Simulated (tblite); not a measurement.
# TePb at GFN1-xTB (tblite): moving one setting at a time

Which settings matter? One reference run, then one change at a time; some changes are unwise on purpose.

Program: tblite 0.8.0. Level of theory: GFN1-xTB (tblite), atoms fixed, no spin polarisation. These are calculated values, not measurements.

## (1) The structure to begin with

It takes space group P3m1 (No. 156, trigonal). The conventional cell has a = 4.288 Å, b = 4.288 Å, c = 27.158 Å, α = 90.00°, β = 90.00°, γ = 120.00°. Pb (site symmetry 3m) has 3 Te at 2.99 Å as nearest neighbours. Te (site symmetry 3m) is surrounded by 3 Pb at 2.99 Å.

As a file:

```cif
data_structure
_symmetry_space_group_name_H-M 'P3m1'
_symmetry_Int_Tables_number 156
_cell_length_a 4.2878
_cell_length_b 4.2878
_cell_length_c 27.1582
_cell_angle_alpha 90.000
_cell_angle_beta 90.000
_cell_angle_gamma 120.000
_cell_volume 432.41
loop_
_atom_site_label
_atom_site_type_symbol
_atom_site_symmetry_multiplicity
_atom_site_Wyckoff_symbol
_atom_site_fract_x
_atom_site_fract_y
_atom_site_fract_z
_atom_site_occupancy
Pb1 Pb 1 b 0.33333 0.66667 0.27105 1
Te1 Te 1 c 0.66667 0.33333 0.33282 1
```

The cell holds a single layer (honeycomb monolayer) with vacuum along c; the form is built, and need not be the compound's stable one.

## (2) The reference run

File run.py:

```python
import json
from ase import Atoms
from ase.build import make_supercell
from ase.units import Bohr, GPa, Hartree
from tblite.interface import Calculator

atoms = Atoms(['Pb', 'Te'],
              cell=[[4.287769, 0.0, 0.0], [-2.143885, 3.713317, -0.0], [0.0, -0.0, 27.158189]],
              scaled_positions=[[0.333333, 0.666667, 0.271047], [0.666667, 0.333333, 0.332822]],
              pbc=True)
cluster = make_supercell(atoms, [[3, 0, 0], [0, 3, 0], [0, 0, 1]])
calc = Calculator('GFN1-xTB', cluster.numbers, cluster.positions / Bohr, lattice=cluster.cell[:] / Bohr, periodic=cluster.pbc)
calc.set('temperature', 0.02 / Hartree)
calc.set('max-iter', 150)
res = calc.singlepoint()
levels = res.get('orbital-energies') * Hartree
nv = round(res.get('orbital-occupations').sum() / 2)
cells = len(cluster) // len(atoms)
out = {'energy_per_cell': res.get('energy') * Hartree / cells, 'homo': levels[nv - 1], 'lumo': levels[nv],
       'stress': (-res.get('virial') * Hartree / cluster.get_volume() / GPa).tolist(), 'charges': res.get('charges')[:len(atoms)].tolist(), 'electrons': 2 * nv / cells}
json.dump(out, open('results.json', 'w'))
for key, value in out.items():
    print(key, value)
```

Launch:

```sh
$ python run.py
```

Output:

```text
------------------------------------------------------------
  cycle        total energy    energy error   density error
------------------------------------------------------------
      1     -47.76780870922  -4.7733353E+01   6.6695295E-01
      2     -46.76462733225   1.0031814E+00   8.6747043E-01
      3     -49.54761890921  -2.7829916E+00   1.4812140E-01
      4     -49.62505317582  -7.7434267E-02   2.0681058E-02
      5     -49.62515432771  -1.0115189E-04   1.0280447E-02
      6     -49.62556579761  -4.1146991E-04   8.1393554E-04
      7     -49.62556795395  -2.1563370E-06   2.3608484E-04
      8     -49.62556814420  -1.9025306E-07   1.4195988E-05
------------------------------------------------------------

 total:                                   0.073 sec
energy_per_cell -150.04227682782806
homo -7.851505618372701
lumo -4.123802253823548
stress [[-0.28946101860402623, 1.0062878788335471e-05, -2.0481603165131203e-05], [1.0062878788333335e-05, -0.28945081332122835, 1.1337590905499265e-05], [-2.0481603165112273e-05, 1.1337590905492036e-05, -0.6157142619691333]]
charges [0.22954745923179876, -0.22954736835908332]
electrons 10.0
```

Wall time 0.79 s (1 thread of Arm Neoverse V1, shared host); peak memory 0.094 GiB.

Gap 3.73 eV. The 18 atoms of the cluster fold only a few k-points onto the zone centre, so gap and energy may not be converged in the cluster's size.

## (3) Change: mixer-damping = 0.1

run.py: that of step 2 with these lines changed.

```diff
@@ -14,2 +14,3 @@
 calc.set('max-iter', 150)
+calc.set('mixer-damping', 0.1)
 res = calc.singlepoint()
```

Launch:

```sh
$ python run.py
```

Output:

```text
------------------------------------------------------------
  cycle        total energy    energy error   density error
------------------------------------------------------------
      1     -47.76780870922  -4.7733353E+01   6.6695295E-01
      2     -48.97666009039  -1.2088514E+00   3.9893721E-01
      3     -49.55540120589  -5.7874112E-01   1.2950624E-01
      4     -49.52890628367   2.6494922E-02   1.5876803E-01
      5     -49.62293866129  -9.4032378E-02   2.9164156E-02
      6     -49.62426937341  -1.3307121E-03   1.9395869E-02
      7     -49.62463399091  -3.6461750E-04   1.6510094E-02
      8     -49.62553871894  -9.0472803E-04   2.9279003E-03
      9     -49.62556802530  -2.9306360E-05   1.9007901E-04
     10     -49.62556814405  -1.1874760E-07   1.8609963E-05
------------------------------------------------------------

 total:                                   0.079 sec
energy_per_cell -150.04227682735058
homo -7.851510511680631
lumo -4.123805037435713
stress [[-0.2894588496771718, 1.0062828327091283e-05, -2.0481598484548147e-05], [1.006282832707749e-05, -0.2894486444518486, 1.1337588136476146e-05], [-2.048159848454087e-05, 1.1337588136478641e-05, -0.6157145544723366]]
charges [0.22954979188847568, -0.22954934012574268]
electrons 10.0
```

It took 0.77 s on 1 thread of Arm Neoverse V1, shared host; peak memory 0.095 GiB.

Against the reference run the gap moves by 0.00 eV and the energy by 0.0 meV/atom.

## (4) Change: method = IPEA1-xTB

run.py: that of step 3 with these lines changed.

```diff
@@ -11,6 +11,5 @@
 cluster = make_supercell(atoms, [[3, 0, 0], [0, 3, 0], [0, 0, 1]])
-calc = Calculator('GFN1-xTB', cluster.numbers, cluster.positions / Bohr, lattice=cluster.cell[:] / Bohr, periodic=cluster.pbc)
+calc = Calculator('IPEA1-xTB', cluster.numbers, cluster.positions / Bohr, lattice=cluster.cell[:] / Bohr, periodic=cluster.pbc)
 calc.set('temperature', 0.02 / Hartree)
 calc.set('max-iter', 150)
-calc.set('mixer-damping', 0.1)
 res = calc.singlepoint()
```

Launch:

```sh
$ python run.py
```

Output:

```text
------------------------------------------------------------
  cycle        total energy    energy error   density error
------------------------------------------------------------
      1     -44.07426862314  -4.4062025E+01   5.4579107E-01
      2     -45.07346788722  -9.9919926E-01   4.5030113E-01
      3     -45.80267549781  -7.2920761E-01   2.7376227E-02
      4     -45.80366261344  -9.8711563E-04   2.1774927E-02
      5     -45.80386562849  -2.0301505E-04   4.1110198E-03
      6     -45.80389101579  -2.5387308E-05   6.7837654E-04
      7     -45.80389138192  -3.6612792E-07   5.1156246E-05
      8     -45.80389138350  -1.5752164E-09   1.6886650E-05
------------------------------------------------------------

 total:                                   0.077 sec
energy_per_cell -138.48748553939282
homo -8.975598902584718
lumo -5.868845118560012
stress [[0.13944012904121242, 1.4163835511326691e-05, -2.1888839336979762e-05], [1.4163835511317324e-05, 0.13945485760669127, 1.2069779722040974e-05], [-2.1888839336946758e-05, 1.2069779722031652e-05, -0.39796268365392795]]
charges [0.24438010004299437, -0.24438010004300892]
electrons 10.0
```

Wall time 0.76 s (1 thread of Arm Neoverse V1, shared host); peak memory 0.095 GiB.

Totals of another method or basis aren't compared here.

## (5) Change: temperature = 0.1

run.py: that of step 4 with these lines changed.

```diff
@@ -11,4 +11,4 @@
 cluster = make_supercell(atoms, [[3, 0, 0], [0, 3, 0], [0, 0, 1]])
-calc = Calculator('IPEA1-xTB', cluster.numbers, cluster.positions / Bohr, lattice=cluster.cell[:] / Bohr, periodic=cluster.pbc)
-calc.set('temperature', 0.02 / Hartree)
+calc = Calculator('GFN1-xTB', cluster.numbers, cluster.positions / Bohr, lattice=cluster.cell[:] / Bohr, periodic=cluster.pbc)
+calc.set('temperature', 0.1 / Hartree)
 calc.set('max-iter', 150)
```

Launch:

```sh
$ python run.py
```

Output:

```text
------------------------------------------------------------
  cycle        total energy    energy error   density error
------------------------------------------------------------
      1     -47.76780870927  -4.7733353E+01   6.6695295E-01
      2     -46.76462730112   1.0031814E+00   8.6747043E-01
      3     -49.54761890817  -2.7829916E+00   1.4812140E-01
      4     -49.62505317525  -7.7434267E-02   2.0681066E-02
      5     -49.62515432786  -1.0115261E-04   1.0280449E-02
      6     -49.62556579791  -4.1147005E-04   8.1393562E-04
      7     -49.62556795425  -2.1563375E-06   2.3608485E-04
      8     -49.62556814450  -1.9025308E-07   1.4195988E-05
------------------------------------------------------------

 total:                                   0.074 sec
energy_per_cell -150.04227682873554
homo -7.851505620365994
lumo -4.123802254713931
stress [[-0.28946101666273716, 1.0062878859076183e-05, -2.048160293612948e-05], [1.006287885907017e-05, -0.28945081137982787, 1.1337590772491985e-05], [-2.048160293610664e-05, 1.1337590772484755e-05, -0.6157142577670248]]
charges [0.2295474589974036, -0.22954736812459725]
electrons 10.0
```

Wall time 0.75 s (1 thread of Arm Neoverse V1, shared host); peak memory 0.095 GiB.

Against the reference run the gap moves by 0.00 eV and the energy by 0.0 meV/atom.

## (6) Change: accuracy = 1000.0

run.py: that of step 5 with these lines changed.

```diff
@@ -12,4 +12,5 @@
 calc = Calculator('GFN1-xTB', cluster.numbers, cluster.positions / Bohr, lattice=cluster.cell[:] / Bohr, periodic=cluster.pbc)
-calc.set('temperature', 0.1 / Hartree)
+calc.set('temperature', 0.02 / Hartree)
 calc.set('max-iter', 150)
+calc.set('accuracy', 1000.0)
 res = calc.singlepoint()
```

Launch:

```sh
$ python run.py
```

Output:

```text
------------------------------------------------------------
  cycle        total energy    energy error   density error
------------------------------------------------------------
      1     -47.76684578903  -4.7732390E+01   6.6708611E-01
      2     -46.76302398073   1.0038218E+00   8.6754055E-01
      3     -49.54689073084  -2.7838668E+00   1.4834610E-01
      4     -49.62455612288  -7.7665392E-02   2.0539772E-02
      5     -49.62463686175  -8.0738869E-05   1.0313343E-02
------------------------------------------------------------

 total:                                   0.042 sec
energy_per_cell -150.03946110712732
homo -7.838545399674169
lumo -4.121249286398736
stress [[-0.2913677006477528, 1.038892884486275e-05, -2.0573553416206488e-05], [1.0388928844833416e-05, -0.29135713116697065, 1.1388113018714208e-05], [-2.0573553416203083e-05, 1.1388113018695314e-05, -0.6072004454148221]]
charges [0.2155910938109522, -0.21559013476875322]
electrons 10.0
```

Run time: 0.74 s. Hardware: 1 thread of Arm Neoverse V1, shared host; peak memory 0.095 GiB.

Against the reference run the gap moves by -0.01 eV and the energy by +1.4 meV/atom.

## (7) Change: cluster = 1x1x1

run.py: that of step 6 with these lines changed.

```diff
@@ -10,3 +10,3 @@
               pbc=True)
-cluster = make_supercell(atoms, [[3, 0, 0], [0, 3, 0], [0, 0, 1]])
+cluster = make_supercell(atoms, [[1, 0, 0], [0, 1, 0], [0, 0, 1]])
 calc = Calculator('GFN1-xTB', cluster.numbers, cluster.positions / Bohr, lattice=cluster.cell[:] / Bohr, periodic=cluster.pbc)
@@ -14,3 +14,2 @@
 calc.set('max-iter', 150)
-calc.set('accuracy', 1000.0)
 res = calc.singlepoint()
```

Launch:

```sh
$ python run.py
```

Output:

```text
------------------------------------------------------------
  cycle        total energy    energy error   density error
------------------------------------------------------------
      1     -4.841843218270  -4.8380148E+00   1.0103377E+00
      2     -4.197389153705   6.4445406E-01   1.7106125E+00
      3     -5.147964569163  -9.5057542E-01   5.1528751E-01
      4     -5.269225471675  -1.2126090E-01   4.6985359E-02
      5     -5.262674476359   6.5509953E-03   1.2934456E-01
      6     -5.269898505483  -7.2240291E-03   2.7989634E-02
      7     -5.270241821249  -3.4331577E-04   2.1280952E-03
      8     -5.270241733848   8.7400525E-08   2.0045915E-03
      9     -5.270243390540  -1.6566919E-06   6.8453866E-05
     10     -5.270243392549  -2.0087549E-09   7.9416638E-06
------------------------------------------------------------

 total:                                   0.008 sec
energy_per_cell -143.41062739701746
homo -7.449890167078851
lumo -4.269082826174147
stress [[5.495983712002551, 2.673184463678704e-05, -3.3952431613530563e-05], [2.6731844636643666e-05, 5.496012941476112, 1.8215432155200535e-05], [-3.395243161349875e-05, 1.821543215522538e-05, 1.4471610551105394]]
charges [0.36984669777769796, -0.36984669777770696]
electrons 10.0
```

Wall time 0.72 s (1 thread of Arm Neoverse V1, shared host); peak memory 0.094 GiB.

Against the reference run the gap moves by -0.55 eV and the energy by +3315.8 meV/atom. One cell at the zone centre alone can't describe the crystal.

## (8) Change: cluster = 4x4x1

run.py: that of step 7 with these lines changed.

```diff
@@ -10,3 +10,3 @@
               pbc=True)
-cluster = make_supercell(atoms, [[1, 0, 0], [0, 1, 0], [0, 0, 1]])
+cluster = make_supercell(atoms, [[4, 0, 0], [0, 4, 0], [0, 0, 1]])
 calc = Calculator('GFN1-xTB', cluster.numbers, cluster.positions / Bohr, lattice=cluster.cell[:] / Bohr, periodic=cluster.pbc)
```

Launch:

```sh
$ python run.py
```

Output:

```text
------------------------------------------------------------
  cycle        total energy    energy error   density error
------------------------------------------------------------
      1     -84.99471218613  -8.4933458E+01   6.6136367E-01
      2     -83.25748959679   1.7372226E+00   8.6006025E-01
      3     -88.12585480992  -4.8683652E+00   1.4175552E-01
      4     -88.25240261562  -1.2654781E-01   1.8242154E-02
      5     -88.25241715323  -1.4537609E-05   8.9187116E-03
      6     -88.25297263786  -5.5548464E-04   6.0702950E-04
      7     -88.25297477044  -2.1325717E-06   1.8126243E-04
      8     -88.25297497024  -1.9980523E-07   1.2668342E-05
------------------------------------------------------------

 total:                                   0.184 sec
energy_per_cell -150.09286060712878
homo -7.866478158281144
lumo -4.299575349692163
stress [[-0.3889864933168877, 1.0610474414085634e-05, -2.0029586778349655e-05], [1.0610474414087049e-05, -0.388975587749759, 1.1095653932714175e-05], [-2.0029586778331813e-05, 1.1095653932716314e-05, -0.6304289012467914]]
charges [0.22661438374052612, -0.22661439950700224]
electrons 10.0
```

Run time: 0.88 s. Hardware: 1 thread of Arm Neoverse V1, shared host; peak memory 0.099 GiB.

Against the reference run the gap moves by -0.16 eV and the energy by -25.3 meV/atom. Another cluster folds other k-points onto the zone centre, and changes which images the real-space sums reach.

## (9) Results

| change | ends | gap (eV) | energy (meV/atom) | pressure (GPa) | time |
| --- | --- | --- | --- | --- | --- |
| none | converged | 3.73 | 0 | – | 0.79 s |
| mixer-damping = 0.1 | converged | 0.00 | 0.0 | – | 0.77 s |
| method = IPEA1-xTB | converged | -0.62 | – | – | 0.76 s |
| temperature = 0.1 | converged | 0.00 | 0.0 | – | 0.75 s |
| accuracy = 1000.0 | converged | -0.01 | +1.4 | – | 0.74 s |
| cluster = 1x1x1 | converged | -0.55 | +3315.8 | – | 0.72 s |
| cluster = 4x4x1 | converged | -0.16 | -25.3 | – | 0.88 s |

The first row holds values, the others changes from it. Keys are the program's: temperature in eV (tblite) or K (CP2K), cutoffs in Ry, CUTOFP in Å. Among the numerical settings, cluster = 1x1x1 moves the energy most (+3315.8 meV/atom). The changed runs test settings; they are no properties of the crystal.
